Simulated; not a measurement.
## Settings compared: YbSiH

Input:

```yaml
crystal:
  lattice:
    - [-1.984592, 3.170932, 3.477506]
    - [4.004571, 0.02083, 0.001229]
    - [2.017863, 3.324727, -3.60083]
  atoms:
    - { symbol: Si, position: [0.667559, 0.389089, 0.983027] }
    - { symbol: Si, position: [0.011109, 0.385448, 0.328555] }
    - { symbol: H, position: [0.283122, 0.081831, 0.223492] }
    - { symbol: H, position: [0.759243, 0.948873, 0.81859] }
    - { symbol: Yb, position: [0.67998, 0.643214, 0.387501] }
    - { symbol: Yb, position: [0.208864, 0.691351, 0.791726] }
kpoints:
  mp_grid: { grid: [4, 5, 4], shift: [0.0, 0.0, 0.0] }
magnetization:
  spin_polarized: true
scf:
  occupations: { method: tetrahedron }
hamiltonian:
  pseudopotentials: { kind: paw }
  xc: pbe
basis:
  ecutwfc: 420
output:
  forces: true
  stress: true
  eigenvalues: true
```

The command:

```bash
dft run input.yaml --threads 1 --pin off --max-ram 2560MiB --backend cpu --events-out ev --progress --plain --runs-dir out
```

Origin of the cell: a cell with some sites substituted, so it need not be a known compound.

Output of this run (shortened):

```
SCF iter   1: F=—  HF=-28894.876784 eV  Δρ=1.41e-1  dr2=7.95e1  dr2_m=0.00e0  M=0.000 μB ∫|m|=0.000 μB
SCF iter   2: F=—  HF=-28907.977660 eV  Δρ=8.27e-2  dr2=1.85e1  dr2_m=0.00e0  M=0.000 μB ∫|m|=0.000 μB  defer=72
SCF iter   3: F=—  HF=-28895.774284 eV  Δρ=6.10e-2  dr2=1.23e1  dr2_m=0.00e0  M=0.000 μB ∫|m|=0.000 μB  defer=76
SCF iter   4: F=—  HF=-28894.984116 eV  Δρ=5.11e-2  dr2=7.61e0  dr2_m=0.00e0  M=0.000 μB ∫|m|=0.000 μB  defer=68
SCF iter   5: F=—  HF=-28892.169951 eV  Δρ=2.46e-2  dr2=2.00e0  dr2_m=0.00e0  M=0.000 μB ∫|m|=0.000 μB  defer=70
[… 35 lines left out …]
SCF iter  41: F=—  HF=-28891.923316 eV  Δρ=7.10e-5  dr2=1.71e-5  dr2_m=0.00e0  M=0.000 μB ∫|m|=0.000 μB  defer=70
SCF iter  42: F=—  HF=-28891.923315 eV  Δρ=4.27e-6  dr2=6.64e-8  dr2_m=0.00e0  M=0.000 μB ∫|m|=0.000 μB  defer=70
SCF iter  43: F=—  HF=-28891.923314 eV  Δρ=9.00e-6  dr2=3.28e-7  dr2_m=0.00e0  M=0.000 μB ∫|m|=0.000 μB
SCF iter  44: F=-28891.923315 eV  HF=-28891.923315 eV  Δρ=3.88e-6  dr2=6.30e-8  dr2_m=0.00e0  M=0.000 μB ∫|m|=0.000 μB
SCF iter  45: F=-28891.923315 eV  HF=-28891.923315 eV  Δρ=1.33e-6  dr2=5.83e-9  dr2_m=0.00e0  M=0.000 μB ∫|m|=0.000 μB
SCF 1 converged in 45 iterations: F = -28891.923315 eV  dr2 = 5.83e-9
this state was not tested for a lower state beside it, because cold or Methfessel-Paxton smearing, or corrected tetrahedra, fill the levels in a way that the test cannot read (fill_not_monotonic; see scf.lower_state_search)
SCF converged after 45 iterations
an eigenvalue changed by more than its tolerance at an iteration that met the thresholds in force, so the SCF went on 1 time: the last check found none over its tolerance
Magnetization: 0.0000 μB (29.0000 up, 29.0000 down)
Absolute magnetization: 0.0000 μB (∫|ρ↑−ρ↓|)
Spin contamination: 0.0000 ħ² per cell (⟨S²⟩ above its minimum at these occupations)
Per-site moments (μB) at R_I (Å): [(0.0, 0.812164), (0.0, 0.923435), (0.0, 0.925650), (0.0, 0.812164), (0.0, 0.997642), (0.0, 1.066827)]
Free energy (F): -28891.923315 eV
Harris-Foulkes:  -28891.923315 eV  (|F-HF|=7.26e-9)
Internal energy: -28891.921314 eV  (E = F + TS)
E sigma→0 (E₀):  -28891.923315 eV
Entropy (-TS):   -0.002001 eV (-0.334 meV/atom)
Fermi energy:    11.704154 eV
--- Per-component energies (eV) ---
  E_band       = 111.621366
  E_kinetic    = 835.593356
  E_local      = -12968.778810  (includes V_loc(G=0)·N_el)
  E_nonlocal   = 1133.537676
  E_hartree    = 5700.356535
  E_xc         = -463.620469
  E_vxc        = -535.001301  (∫ρ·V_xc dr)
  E_paw        = -15722.563299  (= ΣΔE_a)
  E_vpaw       = 245.565561  (= ΣTr[D̂ρ^β])
  E_aug_tail   = -0.001809  (compensation charges beyond the density's cutoff)
  E_ewald      = -7406.444493
  E_smearing   = -0.002001  (= −TS)
[… 4 lines left out …]
  atom   2  Si    -2.025266     2.862574     2.131716
  atom   3  H      0.513610     0.035967     0.126549
  atom   4  H     -0.603097    -0.099667    -0.578681
  atom   5  Yb     2.133684    -1.668204    -2.976208
  atom   6  Yb     0.233149     0.561827     0.907068
  max |Σ_I F_I| component: 1.31e-5 eV/Å
--- Stress (GPa, compression-positive) ---
       10.092034      -1.632283      -7.158624
       -1.632283       7.572724       1.761844
       -7.158624       1.761844       8.381227
  P = ⅓ Tr σ = 8.6820 GPa (86.820 kbar)
```

The same input was run again with these changes:

1. `kpoints.mp_grid.shift` [0.0, 0.0, 0.0] → [0.5, 0.5, 0.5]
2. `scf.occupations.method` tetrahedron → methfessel_paxton; `scf.occupations.width` default → 0.001; `accuracy` default → high
3. `basis.ecutwfc` 420 → "300 eV"; `basis.ecutrho_ratio` default → 12; `hamiltonian.hubbard` default → { sites: [{ species: Yb, l: f, u_eff: 6.0 }], double_counting: fll }
4. `hamiltonian.xc` pbe → lda

```tsv
run	end	SCF iterations	P (GPa)	max force component (eV/Å)	moment (μB)	ΔE(σ→0) (meV/atom)
base	converged	45	8.68	2.976	0.00	0
1	converged	48	8.61	2.969	0.00	2.22
2	converged	47	8.68	2.975	0.00	0.61
3	converged	19	11.39	3.055	0.00	–
4	converged	36	2.87	2.701	0.00	–
```

Energies are compared only where functional, datasets, charge and starting cell are the same.

Not properties of the system: run 3 (too coarse or loose: `basis.ecutwfc` = "300 eV").

Caveats of the base run: f shells without a U or exact exchange are poorly placed; forces and stress under tetrahedra may miss the slope of the energy; no spin-orbit coupling, though heavy elements are present; spin is on but no moment was typed; the k mesh is coarse if the cell is a metal.

Run 3: the cutoff lies below the datasets' advice.

Time of the base run: 3.5 min on 1 thread of Arm Neoverse N1, on a shared host, peak memory 0.51 GiB, from the program's own first density.
